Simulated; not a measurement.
All numbers below come from an electronic-structure code, DFT PBE, scalar-relativistic, plane waves, PAW. Cutoff 420 eV, Γ-centred meshes of about 0.25 Å⁻¹ or finer for metals and 0.3 Å⁻¹ for insulators (2π included), Gaussian smearing. No spin polarisation.

All energies are static (0 K, no zero-point motion).

Two forms of GeN were relaxed alike.

A. Space group R-3m (No. 166), trigonal, a = 3.093 Å, c = 21.858 Å. Around Ge lie 3 N at 1.90 Å and 1 Ge at 2.54 Å; around N lie 3 Ge at 1.90 Å.

B. Space group P6_3/mmc (No. 194), hexagonal, a = 3.082 Å, c = 14.758 Å. Around Ge lie 3 N at 1.89 Å and 1 Ge at 2.56 Å; N has 3 Ge at 1.89 Å.

Question: Which is lower in energy, and by how much?

Answer: B is lower, by 11 meV/atom. A has space group R-3m (No. 166), 15.1 Å³/atom and a gap of 0.69 eV on its mesh; B has space group P6_3/mmc (No. 194), 15.2 Å³/atom and a gap of 0.90 eV. A and B both hold Ge–Ge pairs. Even the lower one lies +0.17 eV/atom against the reference forms of the elements (uncorrected), so neither is stable at this level. Both come from trial cells of a structure search, whose lowest cell (Pnnm, 15.3 Å³/atom) lies 93 meV/atom below the lower of the two.

No dispersion correction is applied, so the spacing and binding between layers, chains or molecules are poorly described (R-3m, P6_3/mmc), and this can change margins and order among such cells. Kohn–Sham gaps at this level usually fall short of measured ones. With atoms moved at random, B came back. A had no clear such test and can be a saddle point. Some candidate types were left out of the draw beforehand, so a known form may be missing.

Time and hardware: 3 of the runs behind this (PBE cell relaxation; inputs of 4 to 8 atoms) needed 35 s to 3.7 min of wall time each, on one thread of AMD EPYC 7R43 (Zen 3). Launch command: `dft run input.yaml --threads 1 --pin off --max-ram 2560MiB --backend cpu --events-out ev --progress --plain --runs-dir out`. The hosts were shared, and the program was a development build.
